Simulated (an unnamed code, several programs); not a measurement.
Ca₃SbN in the antiperovskite structure, relaxed with r2SCAN in the unnamed code (plane waves, PAW): space group Pm-3m (No. 221), cubic; conventional cell a = 4.847 Å, 22.77 Å³ an atom. Around Sb lie 12 Ca at 3.43 Å; around N lie 6 Ca at 2.42 Å; around Ca lie 2 N at 2.42 Å and 4 Sb at 3.43 Å. The cell was then scaled with its shape and fractional coordinates held. No spin polarisation. The prototype was imposed, so other structures may be more stable.

| V (Å³/atom) | E (meV/atom) |
| --- | --- |
| 21.406 | 18.06 |
| 22.089 | 4.34 |
| 22.772 | 0.00 |
| 24.138 | 14.33 |

Problem. Pass a cubic E = c₀ + c₁u + c₂u² + c₃u³, with u = V − 22.601 Å³, through these points.

Solution. c₀ = 0.28, c₁ = -3.141, c₂ = 9.023, c₃ = -0.6709 (meV and Å³).

Problem. Where is the minimum, and what bulk modulus follows?

Solution. dE/du = 0 at u = +0.178, so V₀ = 22.78 Å³. B = V₀ d²E/dV² = 22.78 × (2c₂ + 6c₃u) = 22.78 × 17.332 = 395 meV/Å³, and 1 meV/Å³ is 0.16022 GPa: 63 GPa. A third-order Birch-Murnaghan fit to all five points gives 22.78 Å³ and 63 GPa.

Problem. Predict the energy and the pressure at the withheld volume, 23.455 Å³.

Solution. With u = +0.854: E ≈ 3.76 meV and P = −dE/dV ≈ -1.73 GPa. The run gives 3.70 meV and, from its stress, -1.72 GPa.

Time and hardware: 5 of the runs behind this (r2SCAN single point; inputs of 5 atoms) needed 2.7 to 3.4 s of wall time each (median 2.9 s), on 2 threads of Arm Neoverse V2. Launch command: `dft run input.yaml --threads 2 --pin off --max-ram 3686MiB --backend cpu --events-out ev --progress --plain --runs-dir out`. The hosts were shared with other jobs. The unnamed code was a development build.
